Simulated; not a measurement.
Computed with an electronic-structure code, DFT PBE, scalar-relativistic, plane waves, PAW. Settings: cutoff 420 eV, Γ-centred meshes spaced at most about 0.3 Å⁻¹, and about 0.25 Å⁻¹ or finer for metals (2π included), Gaussian smearing. No spin polarisation.

All energies are static (0 K, no zero-point motion).

Compare these two cells of Si4IrPt2, each relaxed at this level.

A.

```yaml
crystal:
  lattice:
    - [3.62035, 0.00000, 0.00000]
    - [-1.81017, 3.13531, 0.00000]
    - [0.00000, 0.00000, 10.41031]
  atoms:
    - { symbol: Si, position: [0.33333, 0.66667, 0.87577] }
    - { symbol: Si, position: [0.33333, 0.66667, 0.12423] }
    - { symbol: Si, position: [0.33333, 0.66667, 0.38637] }
    - { symbol: Si, position: [0.33333, 0.66667, 0.61363] }
    - { symbol: Ir, position: [0.66667, 0.33333, 0.00000] }
    - { symbol: Pt, position: [0.66667, 0.33333, 0.26869] }
    - { symbol: Pt, position: [0.66667, 0.33333, 0.73131] }
```

B.

```yaml
crystal:
  lattice:
    - [5.95948, -1.82429, 0.00000]
    - [5.95948, 1.82429, 0.00000]
    - [-0.41302, 0.00000, 5.14501]
  atoms:
    - { symbol: Si, position: [0.18033, 0.18033, 0.81864] }
    - { symbol: Si, position: [0.81967, 0.81967, 0.18136] }
    - { symbol: Si, position: [0.45502, 0.45502, 0.69538] }
    - { symbol: Si, position: [0.54498, 0.54498, 0.30462] }
    - { symbol: Ir, position: [0.00000, 0.00000, 0.00000] }
    - { symbol: Pt, position: [0.19688, 0.19688, 0.32155] }
    - { symbol: Pt, position: [0.80312, 0.80312, 0.67844] }
```

Task: Which is lower in energy, and by how much?

Result: B is lower, by 58 meV/atom. A has space group P-6m2 (No. 187), 16.9 Å³/atom and no gap on its mesh; B has space group C2/m (No. 12), 16.0 Å³/atom and no gap. A and B both hold Si–Si pairs. The denser one is the lower, and pressure would at first widen the difference. In A, Si on its first site has 3 Ir at 2.46 Å, 3 Pt at 2.58 Å and 2 Si at 2.59–2.73 Å; Ir is surrounded by 6 Si at 2.46 Å and 2 Pt at 2.80 Å; Pt has 3 Si at 2.42 Å, 3 Si at 2.58 Å and 1 Ir at 2.80 Å; 1 more site not described. In B, Si on its first site has 1 Ir at 2.41 Å and 4 Pt at 2.48–2.59 Å; Ir has 6 Si at 2.41–2.44 Å and 2 Pt at 2.76 Å; around Pt lie 6 Si at 2.48–2.59 Å, 1 Ir at 2.76 Å and 2 Pt at 2.82 Å; 1 more site not described. Both come from invented guesses.

Spin–orbit coupling, which can matter for Ir and Pt, is left out. Cells relaxed within their symmetry can be saddle points.
